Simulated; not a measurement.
A free-standing Janus 1T monolayer of ZrOSe, relaxed with r2SCAN: 5 runs in a PAW code, each a construction of maximally localised Wannier functions. The sheet's in-plane cell has a = 3.486 Å, b = 3.486 Å (γ = 120.0°), and its outermost atoms lie 2.53 Å apart along the normal. Zr has 3 O at 2.16 Å and 3 Se at 2.67 Å; O has 3 Zr at 2.16 Å; Se has 3 Zr at 2.67 Å. (Calculated; non-magnetic; the phase may be known or hypothetical.)

```
CELL_PARAMETERS angstrom
3.48623 0.00000 0.00000
-1.74312 3.01917 0.00000
0.00000 0.00000 30.04836
ATOMIC_POSITIONS crystal
Zr 0.00000 0.00000 0.31021
O 0.33333 0.66667 0.33629
Se 0.66667 0.33333 0.25205
```
Two periodic directions, a and b.

Windows count from the top of the filled bands; a dash means that no such window was set (without an outer window there is no disentanglement).

```tsv
functional	SCF mesh	trial orbitals	functions	mesh	window (eV)	frozen (eV)	Ω total (Å²)	Ω invariant (Å²)	largest spread (Å²)	least projectability	interpolation miss of the model's filled bands (eV, to the nearest computed level)
PBE	6×6×1	O s, O p, Se s, Se p	8	6×6×1	–	–	11.95	10.46	2.11	0.72	0.066
PBE	6×6×1	O s, O p, Se s, Se p	8	12×12×1	–	–	12.73	11.27	2.30	0.69	0.006
PBE	6×6×1	O p, Se p	6	6×6×1	–	–	12.04	11.62	2.86	0.72	0.067
r2SCAN	6×6×1	O s, O p, Se s, Se p	8	6×6×1	–	–	11.54	10.09	2.02	0.74	0.054
PBE+SOC	6×6×1	O s, O p, Se s, Se p	16	6×6×1	–	–	23.91	20.92	2.11	0.71	–
```

For O s, O p, Se s, Se p with PBE the spread goes 11.95 Å² (6×6×1), 12.73 Å² (12×12×1): finite differences on a coarse mesh understate it.

Only the levels marked +SOC include spin-orbit coupling.

Timing: 5 timed runs behind this (inputs of 3 atoms) needed 14 to 23 s of wall time each (median 22 s), on one NVIDIA H100 GPU, with 2 threads of AMD EPYC 7R13 (Zen 3). The hosts were shared, so the times are rough. The program was a development build.
